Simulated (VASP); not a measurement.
# FeBiO3 (Pm-3m) in VASP: single point with PBE+U

Aim: the single point of FeBiO3 with PBE+U.

Program: VASP 6.6.1. These are calculated values, not measurements. Logs are shortened: lines on timing, memory, paths and dates and some standing lists are left out, and cuts for length are marked.

### 1 Starting point

It takes space group Pm-3m (No. 221, cubic). Conventional cell: a = 3.892 Å, b = 3.892 Å, c = 3.892 Å, α = 90.00°, β = 90.00°, γ = 90.00°. Fe (site symmetry m-3m) is surrounded by 6 O at 1.95 Å. O (site symmetry 4/mmm) is surrounded by 2 Fe at 1.95 Å. Bi (site symmetry m-3m) has 12 O at 2.75 Å as nearest neighbours.

The cell was built by a generator and needn't be a form met in nature.

### 2 Single point, PBE+U

File INCAR:

```
SYSTEM = FeBiO3
PREC = Accurate ; ENCUT = 520
EDIFF = 1E-6 ; ISMEAR = -1
SIGMA = 0.1 ; LREAL = .FALSE.
LASPH = .TRUE. ; NELM = 150
ALGO = Fast ; ISIF = 2
LWAVE = .FALSE. ; LCHARG = .FALSE.
LMAXMIX = 4 ; LDAU = .TRUE.
LDAUTYPE = 2 ; LDAUL = 2 -1 -1
LDAUU = 3.11 0 0 ; LDAUJ = 0 0 0
LDAUPRINT = 1 ; GGA = PE
NBANDS = 28
```

File KPOINTS:

```
Automatic mesh
0
G
  6 6 6
  0 0 0
```

File POSCAR:

```
FeBiO3
1.0
    3.8920952100      0.0000000000      0.0000000000
    0.0000000000      3.8920952100      0.0000000000
    0.0000000000      0.0000000000      3.8920952100
Fe O Bi
1 3 1
Direct
    0.0000000000      0.0000000000      0.0000000000
    0.5000000000      0.0000000000      0.0000000000
    0.0000000000      0.5000000000      0.0000000000
    0.0000000000      0.0000000000      0.5000000000
    0.5000000000      0.5000000000      0.5000000000
```

Potentials or basis: VASP PAW PBE potentials, release 64 (Fe, O, Bi_d).

On the command line:

```bash
cat potpaw_PBE.64/Fe/POTCAR potpaw_PBE.64/O/POTCAR potpaw_PBE.64/Bi_d/POTCAR > POTCAR
mpirun -np 1 vasp_std > vasp.out
```

OUTCAR:

```text
SYSTEM = FeBiO3
   PREC = Accurate
   ENCUT = 520
   EDIFF = 1E-6
   ISMEAR = -1
   LREAL = .FALSE.
   LASPH = .TRUE.
   NELM = 150
   ISIF = 2
   GGA = PE

 ion  position               nearest neighbor table
   1  0.000  0.000  0.000-   2 1.95   3 1.95   4 1.95   4 1.95   3 1.95   2 1.95   5 3.37   5 3.37
                             5 3.37   5 3.37   5 3.37   5 3.37   5 3.37   5 3.37
   2  0.500  0.000  0.000-   1 1.95   1 1.95   5 2.75   5 2.75   5 2.75   5 2.75
   3  0.000  0.500  0.000-   1 1.95   1 1.95   5 2.75   5 2.75   5 2.75   5 2.75
   4  0.000  0.000  0.500-   1 1.95   1 1.95   5 2.75   5 2.75   5 2.75   5 2.75
   5  0.500  0.500  0.500-   2 2.75   3 2.75   4 2.75   2 2.75   3 2.75   2 2.75   4 2.75   2 2.75
                             3 2.75   4 2.75   3 2.75   4 2.75   1 3.37   1 3.37   1 3.37   1 3.37

  LATTYP: Found a simple cubic cell.
 ALAT       =     3.8920952100

  Lattice vectors:

 A1 = (   3.8920952100,   0.0000000000,   0.0000000000)
 A2 = (   0.0000000000,   3.8920952100,   0.0000000000)
 A3 = (   0.0000000000,   0.0000000000,   3.8920952100)

Analysis of symmetry for initial positions (statically):
=====================================================================
 Subroutine PRICEL returns:
 Original cell was already a primitive cell.

 Routine SETGRP: Setting up the symmetry group for a
 simple cubic supercell.

 Subroutine GETGRP returns: Found 48 space group operations
 (whereof 48 operations were pure point group operations)
 out of a pool of 48 trial point group operations.

The static configuration has the point symmetry O_h .

Analysis of symmetry for dynamics (positions and initial velocities):
=====================================================================
 Subroutine PRICEL returns:
 Original cell was already a primitive cell.

 Routine SETGRP: Setting up the symmetry group for a
 simple cubic supercell.

 Subroutine GETGRP returns: Found 48 space group operations
 (whereof 48 operations were pure point group operations)
 out of a pool of 48 trial point group operations.

The dynamic configuration has the point symmetry O_h .

 Subroutine INISYM returns: Found 48 space group operations
 (whereof 48 operations are pure point group operations),
 and found     1 'primitive' translations

----------------------------------------------------------------------------------------

                                     Primitive cell

  volume of cell :      58.9590

  direct lattice vectors                    reciprocal lattice vectors
     3.892095210  0.000000000  0.000000000     0.256931022  0.000000000  0.000000000
     0.000000000  3.892095210  0.000000000     0.000000000  0.256931022  0.000000000
     0.000000000  0.000000000  3.892095210     0.000000000  0.000000000  0.256931022

  length of vectors
     3.892095210  3.892095210  3.892095210     0.256931022  0.256931022  0.256931022

  position of ions in fractional coordinates (direct lattice)
     0.000000000  0.000000000  0.000000000
     0.500000000  0.000000000  0.000000000
     0.000000000  0.500000000  0.000000000
     0.000000000  0.000000000  0.500000000
     0.500000000  0.500000000  0.500000000

  ion indices of the primitive-cell ions
   primitive index   ion index
                 1           1
                 2           2
                 3           3
                 4           4
                 5           5

----------------------------------------------------------------------------------------

 KPOINTS: Automatic mesh

Automatic generation of k-mesh.
 Grid dimensions read from file:
 generate k-points for:    6    6    6

 Generating k-lattice:

  Cartesian coordinates                     Fractional coordinates (reciprocal lattice)
     0.042821837  0.000000000  0.000000000     0.166666667  0.000000000  0.000000000
     0.000000000  0.042821837  0.000000000     0.000000000  0.166666667  0.000000000
     0.000000000  0.000000000  0.042821837     0.000000000  0.000000000  0.166666667

  Length of vectors
     0.042821837  0.042821837  0.042821837

  Shift w.r.t. Gamma in fractional coordinates (k-lattice)
     0.000000000  0.000000000  0.000000000

 Subroutine IBZKPT returns following result:
 ===========================================

 Found     20 irreducible k-points:

 Following reciprocal coordinates:
            Coordinates               Weight
  0.000000  0.000000  0.000000      1.000000
  0.166667  0.000000  0.000000      6.000000
  0.333333  0.000000  0.000000      6.000000
  0.500000  0.000000  0.000000      3.000000
  0.166667  0.166667  0.000000     12.000000
  0.333333  0.166667  0.000000     24.000000
[... 12 lines left out ...]
  0.500000  0.500000  0.333333      6.000000
  0.500000  0.500000  0.500000      1.000000
   k-points           NKPTS =     20   k-points in BZ     NKDIM =     20   number of bands    NBANDS=     28
   number of dos      NEDOS =    301   number of ions     NIONS =      5
   total plane-waves  NPLWV =  27000
   dimension x,y,z NGX =    30 NGY =   30 NGZ =   30
   dimension x,y,z NGXF=    60 NGYF=   60 NGZF=   60
   ions per type =               1   3   1
   NGX,Y,Z   is equivalent  to a cutoff of  12.81, 12.81, 12.81 a.u.
   NGXF,Y,Z  is equivalent  to a cutoff of  25.63, 25.63, 25.63 a.u.
 SYSTEM =  FeBiO3
   PREC   = accura    normal or accurate (medium, high low for compatibility)
   ISTART =      0    job   : 0-new  1-cont  2-samecut
   ICHARG =      2    charge: 1-file 2-atom 10-const
   ISPIN  =      1    spin polarized calculation?
   LNONCOLLINEAR =      F non collinear calculations
   LSORBIT =      F    spin-orbit coupling
   LASPH  =      T    aspherical Exc in radial PAW
   ENCUT  =  520.0 eV  38.22 Ry    6.18 a.u.   7.24  7.24  7.24*2*pi/ulx,y,z
   NELM   =    150;   NELMIN=  2; NELMDL= -5     # of ELM steps
   EDIFF  = 0.1E-05   stopping-criterion for ELM
   LREAL  =      F    real-space projection
[... 7 lines left out ...]
   TEBEG  =    0.0;   TEEND  =   0.0 temperature during run
   PSTRESS=    0.0 pullay stress
   NELECT =      41.0000    total number of electrons
   NUPDOWN=      -1.0000    fix difference up-down
   EMIN   =  10.00;   EMAX   =-10.00  energy-range for DOS
   EFERMI =   0.00;   METHOD = LEGACY
   ISMEAR =    -1;   SIGMA  =   0.10  broadening in eV -4-tet -1-fermi 0-gaus
   EFERMI_NEDOS =   21; number of points for ismear=-14 and -15
   IALGO  =     68    algorithm
   IMIX   =      4    mixing-type and parameters
     AMIX     =   0.40;   BMIX     =  1.00
     AMIX_MAG =   1.60;   BMIX_MAG =  1.00
  volume/ion in A,a.u.               =      11.79        79.58
  Fermi-wavevector in a.u.,A,eV,Ry     =   1.450394  2.740847 28.621797  2.103643
  Thomas-Fermi vector in A             =   2.568011
   LORBIT       =      0    0 simple, 1 ext, 2 COOP (PROOUT), +10 PAW based schemes
 LDA+U is selected, type is set to LDAUTYPE =  2
   angular momentum for each species LDAUL =     2   -1   -1
   U (eV)           for each species LDAUU =   3.1  0.0  0.0
   J (eV)           for each species LDAUJ =   0.0  0.0  0.0
   GGA     = PE    functional components
   LHFCALC =     F    Hartree Fock is set to
   AEXX    =    0.0000 exact exchange contribution
   IVDW    =     0    specifies the selected vdW correction
   LEPSILON=     F    determine dielectric tensor
   LRPA    =     F    only Hartree local field effects (RPA)
 non-spin polarized calculation
 RMM-DIIS sequential band-by-band and
  energy-cutoff  :      520.00
  volume of cell :       58.96
 maximum number of plane-waves:      1622
 NGX is ok and might be reduce to    30
   NGX = 15   NGY = 15   NGZ = 15

atom =   1  type =  1  l = 2

 onsite density matrix

spin component  1

  0.8532 -0.0000 -0.0000 -0.0000 -0.0000
 -0.0000  0.8532  0.0000 -0.0000 -0.0000
 -0.0000  0.0000  0.2925  0.0000  0.0000
 -0.0000 -0.0000  0.0000  0.8532  0.0000
 -0.0000 -0.0000  0.0000  0.0000  0.2925

spin component  2

  0.8532 -0.0000 -0.0000 -0.0000 -0.0000
 -0.0000  0.8532  0.0000 -0.0000 -0.0000
 -0.0000  0.0000  0.2925  0.0000  0.0000
 -0.0000 -0.0000  0.0000  0.8532  0.0000
 -0.0000 -0.0000  0.0000  0.0000  0.2925

 occupancies and eigenvectors

  o =  0.2925  v =  0.0000  0.0000 -0.0886 -0.0000  0.9961  0.0000  0.0000  0.0000  0.0000  0.0000      0.0000  0.0000  0.0000  0.0000  0.0000  0.0000  0.0000  0.0000  0.0000  0.0000
  o =  0.2925  v =  0.0000  0.0000  0.0000  0.0000  0.0000  0.0000  0.0000 -0.0886 -0.0000  0.9961      0.0000  0.0000  0.0000  0.0000  0.0000  0.0000  0.0000  0.0000  0.0000  0.0000
  o =  0.2925  v =  0.0000  0.0000 -0.9961 -0.0000 -0.0886  0.0000  0.0000  0.0000  0.0000  0.0000      0.0000  0.0000  0.0000  0.0000  0.0000  0.0000  0.0000  0.0000  0.0000  0.0000
  o =  0.2925  v =  0.0000  0.0000  0.0000  0.0000  0.0000  0.0000  0.0000 -0.9961 -0.0000 -0.0886      0.0000  0.0000  0.0000  0.0000  0.0000  0.0000  0.0000  0.0000  0.0000  0.0000
  o =  0.8532  v =  1.0000  0.0000  0.0000  0.0000  0.0000  0.0000  0.0000  0.0000  0.0000  0.0000      0.0000  0.0000  0.0000  0.0000  0.0000  0.0000  0.0000  0.0000  0.0000  0.0000
  o =  0.8532  v =  0.0000  0.0000  0.0000  0.0000  0.0000  1.0000  0.0000  0.0000  0.0000  0.0000      0.0000  0.0000  0.0000  0.0000  0.0000  0.0000  0.0000  0.0000  0.0000  0.0000
  o =  0.8532  v =  0.0000  0.0000  0.0000  0.0000  0.0000  0.0000 -0.0608 -0.0000  0.9982  0.0000      0.0000  0.0000  0.0000  0.0000  0.0000  0.0000  0.0000  0.0000  0.0000  0.0000
  o =  0.8532  v =  0.0000 -0.0608 -0.0000  0.9982  0.0000  0.0000  0.0000  0.0000  0.0000  0.0000      0.0000  0.0000  0.0000  0.0000  0.0000  0.0000  0.0000  0.0000  0.0000  0.0000
  o =  0.8532  v =  0.0000  0.0000  0.0000  0.0000  0.0000  0.0000 -0.9982 -0.0000 -0.0608  0.0000      0.0000  0.0000  0.0000  0.0000  0.0000  0.0000  0.0000  0.0000  0.0000  0.0000
  o =  0.8532  v =  0.0000 -0.9982 -0.0000 -0.0608  0.0000  0.0000  0.0000  0.0000  0.0000  0.0000      0.0000  0.0000  0.0000  0.0000  0.0000  0.0000  0.0000  0.0000  0.0000  0.0000

 number of electron      41.0000002 magnetization

 Free energy of the ion-electron system (eV)
  ---------------------------------------------------
  ext. energy  EPLUGINS =         0.00000000
  ---------------------------------------------------
  free energy    TOTEN  =       -29.06932105 eV

  energy without entropy =      -28.91985589  energy(sigma->0) =      -28.99458847

 E-fermi :   6.6048     XC(G=0): -11.8066

 val. band max:        6.5962865427   @ k =   0.5000   0.5000   0.1667
 cond. band min:       6.6398907695   @ k =   0.5000   0.5000   0.0000
 fundamental gap:      0.0436042268
 Fermi energy:         6.6048117564

 k-point     1 :       0.0000    0.0000    0.0000
  band No.  band energies     occupation
      1     -16.8637      2.00000
      2     -16.8637      2.00000
      3     -16.7910      2.00000
      4     -16.7910      2.00000
      5     -16.7910      2.00000
      6     -12.4980      2.00000
[... 20 lines left out ...]
     27      14.9914      0.00000
     28      15.1200      0.00000

 k-point     2 :       0.1667    0.0000    0.0000
  band No.  band energies     occupation
      1     -16.8602      2.00000
      2     -16.8517      2.00000
      3     -16.7953      2.00000
      4     -16.7953      2.00000
      5     -16.7907      2.00000
      6     -12.3577      2.00000
[... 20 lines left out ...]
     27      15.4314      0.00000
     28      16.0816      0.00000

 k-point     3 :       0.3333    0.0000    0.0000
  band No.  band energies     occupation
      1     -16.8531      2.00000
      2     -16.8277      2.00000
      3     -16.8039      2.00000
      4     -16.8039      2.00000
      5     -16.7900      2.00000
      6     -11.9923      2.00000
[... 492 lines left out ...]
      3     -16.8390      2.00000
      4     -16.7912      2.00000
      5     -16.7798      2.00000
      6     -10.7490      2.00000
[... 20 lines left out ...]
     27      16.9717      0.00000
     28      17.3617      0.00000

 k-point    20 :       0.5000    0.5000    0.5000
  band No.  band energies     occupation
      1     -16.8495      2.00000
      2     -16.8495      2.00000
      3     -16.8495      2.00000
      4     -16.7793      2.00000
      5     -16.7793      2.00000
      6     -10.6735      2.00000
[... 20 lines left out ...]
     27      16.5927      0.00000
     28      16.5927      0.00000

------------------------ aborting loop because EDIFF is reached ----------------------------------------

  FORCE on cell =-STRESS in cart. coord.  units (eV):
  Direction    XX          YY          ZZ          XY          YZ          ZX
  --------------------------------------------------------------------------------------
  -------------------------------------------------------------------------------------
  Total       -3.7011658     -3.7011658     -3.7011658      0.0000000      0.0000000      0.0000000
  in kB     -100.5770188   -100.5770188   -100.5770188      0.0000000      0.0000000      0.0000000
  external PRESSURE =    -100.5770188 kB  Pullay stress =       0.0000000 kB

 VOLUME and BASIS-vectors are now :
 -----------------------------------------------------------------------------
  energy-cutoff  :      520.00
  volume of cell :       58.96
      direct lattice vectors                 reciprocal lattice vectors
     3.892095210  0.000000000  0.000000000     0.256931022  0.000000000  0.000000000
     0.000000000  3.892095210  0.000000000     0.000000000  0.256931022  0.000000000
     0.000000000  0.000000000  3.892095210     0.000000000  0.000000000  0.256931022

 POSITION                                       TOTAL-FORCE (eV/Angst)
 -----------------------------------------------------------------------------------
      0.00000      0.00000      0.00000         0.000000      0.000000      0.000000
      1.94605      0.00000      0.00000         0.000000      0.000000      0.000000
      0.00000      1.94605      0.00000         0.000000      0.000000      0.000000
      0.00000      0.00000      1.94605         0.000000      0.000000      0.000000
      1.94605      1.94605      1.94605         0.000000      0.000000      0.000000
 -----------------------------------------------------------------------------------
    total drift:                                0.000000     -0.000000      0.000000

  FREE ENERGIE OF THE ION-ELECTRON SYSTEM (eV)
  ---------------------------------------------------
  free  energy   TOTEN  =       -29.0693210522 eV

  energy  without entropy=      -28.9198558918  energy(sigma->0) =      -28.99458847
```

Run time: 27 s. Hardware: 1 thread of AMD EPYC 9R45 (Zen 5), shared host; peak memory 0.15 GiB.

Results:

```
Free energy            : -29.0693 eV
Pressure               : -10.1 GPa
Band gap on the k mesh : none (metal or under the smearing width)
```

Eigenvalues of the final occupation matrices:
| site | spin | trace | eigenvalues |
| --- | --- | --- | --- |
| site 1 d | 1 | 3.14 | 0.29 0.29 0.85 0.85 0.85 |
| site 1 d | 2 | 3.14 | 0.29 0.29 0.85 0.85 0.85 |

Caveat: spin-orbit coupling is left out, which moves the levels of the heavy elements; an odd number of electrons without spin polarisation forces a metal; a magnetic or distorted state may lie lower; the run has no spin polarisation; U without spin polarisation on a metal has little footing. Spin polarisation is off, so any magnetic state and its effect on volume and gap are missing.
